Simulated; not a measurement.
The elements of this relaxed trial crystal are hidden behind letters.

```
lattice vectors (Å)
   5.9171    0.0000    0.0000
  -2.9585    5.1243    0.0000
   0.0000    0.0000    5.6601
fractional positions
X 0.3410 0.0000 0.7525
X 0.0000 0.3410 0.7525
X 0.6590 0.6590 0.7525
X 0.0000 0.6590 0.2475
X 0.6590 0.0000 0.2475
X 0.3410 0.3410 0.2475
Z 0.0000 0.0000 0.5000
```

Theory: DFT PBE, scalar-relativistic, plane waves, PAW. The final run on the 7-atom cell used 420 eV, a Γ-centred 6×6×6 mesh, 0.10 eV smearing and no spin polarisation.

```
Space group                              : P-31m (No. 162)
Conventional cell                        : a = 5.917 Å, c = 5.660 Å
Volume per atom                          : 24.52 Å³
Density                                  : 6.82 g/cm³
Energy over the elements                 : −0.23 eV/atom
Gap on the 6×6×6 mesh of the 7-atom cell : 0 eV (a metal)
```

Energies are uncorrected and count from the elements' standard states at the same level.

**Question.** X is a p-block element of period 5 and Z is a p-block element of period 2. Which elements are they?

**Answer.** X = In, Z = O, so the formula is In6O. Density times volume gives a mean mass of 6.82 × 24.52/1.6605 = 100.7 u per atom, and this set has 100.7 u. Among the elements that the hints allow, noble gases aside, only these give it. Around In lie 1 O at 2.47 Å and 12 In at 3.38–3.50 Å; around O lie 6 In at 2.47 Å.

Symmetry constrained the relaxation, so the result can be a saddle point. Another cell of the same search, in Cm, lies 87 meV/atom lower, so this cell isn't the stable form at this level.

Wall-clock times with 7 atoms in the input, where recorded: PBE single point (2 runs), 10 s each on one thread; PBE cell relaxation (3 runs), 36 s to 6.8 min each on 1 to 4 threads. They ran on Arm Neoverse V2 or Intel Xeon 6975P-C (Granite Rapids). Launch command of the longest: `dft run input.yaml --threads 4 --pin off --max-ram 10240MiB --backend cpu --events-out ev --progress --plain --runs-dir out`. This isn't a like-for-like benchmark. The hosts were shared, so the times are rough. The program was a development build.
